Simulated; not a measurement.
Theory: DFT PBE, scalar-relativistic, plane waves, PAW. Settings: cutoff 420 eV, Γ-centred meshes spaced at most about 0.3 Å⁻¹, and about 0.25 Å⁻¹ or finer for metals (2π included), Gaussian smearing. Spin is collinear in cells that carry moments; the others ran without spin or lost their moments.

Each guess is relaxed in cell and atoms at zero pressure, on a coarse mesh first where it starts far from rest and then on a converged one. The steps can't lower the symmetry of the start, but it can rise. Energies are static (0 K, no zero-point motion).

Two unrelaxed guesses for WCl2F2:

Guess 1.

```
W Cl F
1.0
     4.29320    0.00000    0.00000
     0.00000    4.29320    0.00000
     0.00000    0.00000    5.82360
W Cl F
1 2 2
Direct
  0.00000 0.00000 0.00000
  0.00000 0.50000 0.50000
  0.50000 0.00000 0.50000
  0.50000 0.50000 0.24000
  0.50000 0.50000 0.76000
```

Guess 2.

```
W Cl F
1.0
    -1.85777    1.85777    5.96231
     1.85777   -1.85777    5.96231
     1.85777    1.85777   -5.96231
W Cl F
1 2 2
Cartesian
  0.0000 0.0000 0.0000
  0.0000 0.0000 1.6475
  0.0000 0.0000 10.2771
  0.0000 0.0000 4.1449
  0.0000 0.0000 7.7797
```

Question: Where do they end, and which end is lower?

Answer: Guess 2 ends lower, by 0.82 eV/atom. Guess 1: P4/mmm at 21.5 Å³/atom → P4/mmm at 21.4 Å³/atom; Guess 2: I4/mmm at 16.5 Å³/atom → I4/mmm at 18.2 Å³/atom. Counting Cl or F atoms around W (for each partner element, those within 1.25 times its shortest distance or 1.15 times the sum of covalent radii, where it is the nearest in units of that sum or under 1.3; a plus sign parts groups by distance over the sum of covalent radii; the shortest distance is added where it exceeds 1.18 times the sum of covalent radii), the end of guess 1 has W 8 from 2.6 Å and the end of guess 2 has W 2+8. End of guess 1. Conventional cell: a = 3.325 Å, c = 9.664 Å. W has 8 F at 2.62 Å and 4 W at 3.32 Å; Cl is surrounded by 4 Cl at 2.35 Å; F has 1 F at 2.32 Å and 4 W at 2.62 Å. End of guess 2. Conventional cell: a = 3.325 Å, c = 16.488 Å. W is surrounded by 2 Cl at 2.28 Å and 8 F at 2.58 Å; Cl is surrounded by 1 W at 2.28 Å and 4 F at 2.65 Å; F is surrounded by 1 F at 2.10 Å, 4 W at 2.58 Å and 4 Cl at 2.65 Å.

Ends held by symmetry can be saddle points. Neither end is the lowest form computed: that has space group I4/mmm (No. 139) and lies 134 meV/atom below the better end. Weakly bound directions are ill-defined at this level, which has no dispersion term (I4/mmm, P4/mmm), and this can change margins and order among such cells. These runs have no spin–orbit coupling, which can matter for W. A magnetic state wasn't ruled out in cells without spin, among them I4/mmm. The magnetic state reached may not be the lowest. Some structure types and database cells were kept out of the candidates from the start, so a known form may be missing.
